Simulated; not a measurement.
Input

```yaml
crystal:
  lattice:
    - [2.4583936733, 0.0, 0.0]
    - [-1.2291968366, 2.1290313736, 0.0]
    - [0.0, 0.0, 3.9606917934]
  atoms:
    - { symbol: Co, position: [0.3333333333, 0.6666666667, 0.25] }
    - { symbol: Co, position: [0.6666666667, 0.3333333333, 0.75] }
hamiltonian:
  xc: pbe
  pseudopotentials:
    kind: paw
    paw:
      Co: "pseudopotentials/Co.paw"
basis:
  ecutwfc: 420
  fft_grid_basis: typed
kpoints:
  mp_grid: { grid: [15, 15, 8], shift: [0, 0, 0] }
magnetization:
  spin_polarized: false
scf:
  occupations: { method: cold, width: 0.03 }
  lower_state_search: "off"
output:
  stress: true
  write_density: true
  write_potential: true
  elf: true
  volumetric_format: npy
```

Terminal output

```
Engine: dft, x86_64-unknown-linux-gnu
Pseudopotentials: kind: paw
Pseudopotential: Co, paw, valence charge 17, recommended cutoff 420 eV (normal) 
Functional definition: PBE
  parameter kappa = 0.804
  parameter beta = 0.06672455060314922
  exchange = pbe_x(kappa = kappa, mu = beta*pi^2/3)
  correlation = pbe_c(beta = beta)
Crystal: 2 atoms, lattice volume = 20.730 Å³
Basis set: ecut = 420 eV, 391 PW (Γ)
Bands: 21, of which v1, the nominal top of the filled ones, is band 17 counted from 1 (16 counted from 0)
Symmetry: 24 space group operations
Space group: P63/mmc (ITA 194), of the structure as read, at distance tolerance 2.7e-5 Å
k-points: 135 of 1800
Non-local potential: Co, projectors of the file, l = 0: 3, l = 1: 2, l = 2: 3, l = 3: 1
PAW form: soft (Blöchl's): semilocal exchange-correlation on the pseudo side does not see the compensation charge
PAW one-centre angular grid: Co, 590 points (default); XC on 64 Gauss nodes
Initial density: superposition of atomic densities (neutral atoms: chi_scale 0, normalization atom), corrected by the library's trained network
Initial wavefunctions: pseudopotential atomic-orbital guess
Functional: x = pbe(κ = 0.804, μ = 0.2195149727645171), c = pbe(β = 0.06672455060314922)
SCF iter   1: F=—  HF=-10251.866888 eV  |F-HF|=—  |Δ(HF+E_count)|=         —  Δρ=6.29e-3  dr2=2.29e-3  ethr=1.77e-3  ⟨swp⟩=5.1  Hψ=10977  notcnv=0
SCF iter   2: F=—  HF=-10251.867572 eV  |F-HF|=—  |Δ(HF+E_count)|=   6.84e-4  S|Δr|=    0.00e0  Δρ=3.20e-3  dr2=5.68e-4  ethr=6.74e-6  ⟨swp⟩=2.0  Hψ=5580  notcnv=0  defer=4
SCF iter   3: F=—  HF=-10251.867734 eV  |F-HF|=—  |Δ(HF+E_count)|=   1.62e-4  S|Δr|=    0.00e0  Δρ=7.05e-4  dr2=2.88e-5  ethr=1.67e-6  ⟨swp⟩=2.3  Hψ=3763  notcnv=0  defer=4
SCF iter   4: F=—  HF=-10251.867726 eV  |F-HF|=—  |Δ(HF+E_count)|=   7.86e-6  S|Δr|=    0.00e0  Δρ=1.92e-4  dr2=1.93e-6  ethr=8.47e-8  ⟨swp⟩=2.2  Hψ=4329  notcnv=0  defer=4
SCF iter   5: F=—  HF=-10251.867726 eV  |F-HF|=—  |Δ(HF+E_count)|=   3.75e-7  S|Δr|=    0.00e0  Δρ=5.01e-5  dr2=1.46e-7  ethr=5.69e-9  ⟨swp⟩=2.1  Hψ=3985  notcnv=0  defer=4
SCF iter   6: F=-10251.867726 eV  HF=-10251.867726 eV  |F-HF|=4.30e-9  |Δ(HF+E_count)|=   7.05e-8  S|Δr|=    0.00e0  Δρ=8.62e-6  dr2=5.26e-9  ethr=2.94e-10  ⟨swp⟩=9.0  Hψ=19442  notcnv=0
SCF 1 converged in 6 iterations: F = -10251.867726 eV  dr2 = 5.26e-9
SCF converged after 6 iterations
Stability not checked: this state was not tested for a lower state beside it, because cold or Methfessel-Paxton smearing, or corrected tetrahedra, fill the levels in a way that the test cannot read (fill_not_monotonic; see scf.lower_state_search)
Free energy (F): -10251.867726 eV
Harris-Foulkes:  -10251.867726 eV  (|F-HF|=4.30e-9)
Internal energy: -10251.867778 eV  (E = F + TS)
E sigma→0 (E₀):  -10251.867743 eV
Entropy (-TS):   0.000051 eV (0.026 meV/atom)
Fermi energy:    19.712850 eV
--- Per-component energies (eV) ---
  E_band       = -455.872887
  E_kinetic    = 910.900367
  E_local      = -5530.782925  (includes V_loc(G=0)·N_el)
  E_nonlocal   = 905.111870
  E_hartree    = 2322.763354
  E_xc         = -319.232830
  E_vxc        = -412.051127  (∫ρ·V_xc dr)
  E_paw        = -3028.318252  (= ΣΔE_a)
  E_vpaw       = -974.584240  (= ΣTr[D̂ρ^β])
  E_aug_tail   = 0.000155  (compensation charges beyond the density's cutoff)
  E_ewald      = -5512.309516
  E_smearing   = 0.000051  (= −TS)
  E_closure    = -0.000000  (closes the sum)
  Σ components = -10251.867726   (vs F -10251.867726, Δ=0.00e0)
--- Stress (GPa, compression-positive) ---
       -1.045372       0.000000       0.000000
        0.000000      -1.045372      -0.000000
        0.000000      -0.000000      -1.211978
  P = ⅓ Tr σ = -1.1009 GPa (-11.009 kbar)
--- Band table (eV; the first three rows and the last of 135) ---
  k-point 0: bands = ["-75.4701", "-75.3975", "-38.9442", "-38.5653", "-38.5653", "-38.5389", "-38.5065", "-38.5065", "10.4374", "14.7549", "17.7719", "17.8029", "17.8029", "18.1730", "18.1730", "18.5406", "18.5406", "19.5431", "19.8032", "19.8032", "26.9460"]
  k-point 1: bands = ["-75.4673", "-75.4002", "-38.9290", "-38.5631", "-38.5631", "-38.5546", "-38.5088", "-38.5088", "10.6023", "14.6946", "17.7217", "17.7530", "17.7530", "18.1217", "18.1217", "18.6554", "18.6554", "19.0193", "19.7963", "19.7963", "27.8134"]
  k-point 2: bands = ["-75.4595", "-75.4081", "-38.8857", "-38.5992", "-38.5567", "-38.5567", "-38.5151", "-38.5151", "11.0858", "14.4224", "17.5868", "17.6806", "17.6806", "17.9934", "17.9934", "18.0631", "18.9116", "18.9116", "19.7562", "19.7562", "29.8799"]
  k-point 134: bands = ["-75.3855", "-75.3855", "-38.8351", "-38.8351", "-38.7340", "-38.7340", "-38.5982", "-38.5982", "16.2904", "16.2904", "16.3402", "16.3402", "17.2344", "17.2344", "18.5884", "18.5884", "19.8400", "19.8400", "25.8877", "25.8877", "27.5886"]
```

Launched by

```sh
dft run input.yaml --threads 1 --pin off --max-ram 3584MiB --backend cpu --events-out ev --progress --plain --runs-dir out
```

On 1 thread of Intel(R) Xeon(R) Platinum 8259CL CPU @ 2.50GHz (Skylake/Cascade Lake) (shared host) this took about 4.4 s of wall time and 4.4 s of CPU time.
